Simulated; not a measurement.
Level of theory: DFT PBE, scalar-relativistic, plane waves, PAW. Settings: cutoff 420 eV, Γ-centred meshes spaced at most about 0.3 Å⁻¹, and about 0.25 Å⁻¹ or finer for metals (2π included), Gaussian smearing. No spin polarisation.

All energies are static (0 K, no zero-point motion).

Question: Order these relaxed structures of ZnCdS2 by energy, lowest first, with the energy over the lowest of them.
A.

Space group I-42d (No. 122). a = 5.706 Å, b = 5.706 Å, c = 11.245 Å, α = 90.00°, β = 90.00°, γ = 90.00°
```
atom  site  symmetry       x       y       z
  Zn    4a      -4.. 0.0000  0.0000  0.0000
  Cd    4b      -4.. 0.5000  0.5000  0.0000
   S    8d       .2. 0.7500  0.7206  0.3750
```

B.

Space group P4/mmm (No. 123). a = 3.289 Å, b = 3.289 Å, c = 6.702 Å, α = 90.00°, β = 90.00°, γ = 90.00°
| atom | site | symmetry | x | y | z |
| --- | --- | --- | --- | --- | --- |
| Zn | 1b | 4/mmm | 0.0000 | 0.0000 | 0.5000 |
| Cd | 1a | 4/mmm | 0.0000 | 0.0000 | 0.0000 |
| S | 2h | 4mm | 0.5000 | 0.5000 | 0.2650 |

Answer: A (0 meV/atom), B (819 meV/atom). Forms: A chalcopyrite type, I-42d; B P4/mmm. Counting S atoms around Cd and Zn (those within 1.25 times the shortest such distance or 1.15 times the sum of covalent radii, 1.27 where that leaves under three; the shortest distance is added where it exceeds 1.18 times the sum of covalent radii): A has Zn 4, Cd 4; B has Zn 8 from 2.8 Å, Cd 8. Both come from invented guesses.

Cells relaxed within their symmetry can be saddle points. Some candidate types were left out of the draw beforehand, so a known form may be missing.
